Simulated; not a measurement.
**Trial structures of Mg2CdO3: starts and ends**

Theory: DFT PBE, scalar-relativistic, plane waves, PAW. All cells share a 420 eV cutoff and Γ-centred k meshes spaced about 0.3 Å⁻¹ or finer (0.25 for metals, 2π included). No spin polarisation in the final relaxations.

Each guess was relaxed in cell and atoms at zero pressure, within the symmetry of its start. Temperature and zero-point effects are left out. Coordination counts O atoms around Cd and Mg (those within 1.25 times the shortest such distance or 1.15 times the sum of covalent radii, 1.27 where that leaves under three).

```csv
guess,made from,start group,V start (Å³/atom),end group,V end (Å³/atom),coordination at the end,gap on mesh (eV),E over the lowest end (meV/atom)
1,a cell proposed by chemical analogy,Cmc2_1,13.3,Cmc2_1,13.5,"Mg 4, Cd 4",1.89,0
2,a cell proposed by chemical analogy,C2/c,12.2,C2/c,11.1,"Mg 6, Cd 6",1.48,31
3,a cell proposed by chemical analogy,P-3m1,12.2,P-3m1,10.9,"Mg 6, Cd 6",1.95,8
4,a cell proposed by chemical analogy,C2/m,12.2,C2/m,11.0,"Mg 6, Cd 6",1.89,22
5,a cell proposed by chemical analogy,Immm,12.1,?,?,?,?,?
6,a cell proposed by chemical analogy,I4/mmm,12.1,I4/mmm,11.2,"Mg 6, Cd 6",1.14,67
```

Guess 5 as it starts:

```
Mg Cd O
1.0
    -1.62458    2.29933    4.87894
     1.62458   -2.29933    4.87894
     1.62458    2.29933   -4.87894
Mg Cd O
2 1 3
Direct
  0.66670 0.66670 0.00000
  0.33330 0.33330 0.00000
  0.00000 0.00000 0.00000
  0.83330 0.33330 0.50000
  0.16670 0.66670 0.50000
  0.50000 0.00000 0.50000
```

Task: Fill in the missing row: what does this guess relax into, and where does it rank?

Result: It ends in Mg and Cd ordered on rock salt sites, space group Immm (No. 71), with a = 3.120 Å, b = 4.492 Å, c = 9.484 Å, 11.1 Å³/atom and a gap of 1.65 eV. It lies 33 meV/atom over the lowest end, within the noise of guess 2 and below guess 6. Counting O atoms around Cd and Mg, this end has Mg 6, Cd 6 and the lowest (guess 1) has Mg 4, Cd 4.

```cif
data_structure
_symmetry_space_group_name_H-M 'P 1'
_symmetry_Int_Tables_number 1
_cell_length_a 5.4741
_cell_length_b 5.4741
_cell_length_c 5.4741
_cell_angle_alpha 146.883
_cell_angle_beta 131.555
_cell_angle_gamma 59.941
_cell_volume 66.46
loop_
_atom_site_label
_atom_site_type_symbol
_atom_site_fract_x
_atom_site_fract_y
_atom_site_fract_z
_atom_site_occupancy
Mg1 Mg 0.66867 0.66867 0.00000 1
Mg2 Mg 0.33133 0.33133 0.00000 1
Cd1 Cd 0.00000 0.00000 0.00000 1
O1 O 0.81447 0.31447 0.50000 1
O2 O 0.18553 0.68553 0.50000 1
O3 O 0.50000 0.00000 0.50000 1
```

The zero of energy is the elements' standard structures at the same level (O₂ as a molecule); no fitted shifts are applied.

Task: Is the lowest end bound against the elements?

Result: Yes: its formation energy is −2.086 eV/atom. It lies below the elements, which doesn't yet make it stable against other compounds or structures.

Kohn–Sham gaps at this level usually fall short of measured ones. With atoms moved at random, Cmc2_1, P-3m1 and C2/m came back. Without a clear test, and held by symmetry: C2/c, Immm and I4/mmm. A lower structure may well exist outside this small set. Some types were kept out of the candidates beforehand, so the set may lack a known form.

Timing: 12 of the runs behind this (PBE cell relaxation; inputs of 6 to 12 atoms) took 7 s to 3.7 min of wall time each (median 53 s), on one thread of Arm Neoverse V2. Launch command: `dft run input.yaml --threads 1 --pin off --max-ram 2560MiB --backend cpu --events-out ev --progress --plain --runs-dir out`. The hosts were shared, and the program was a development build.
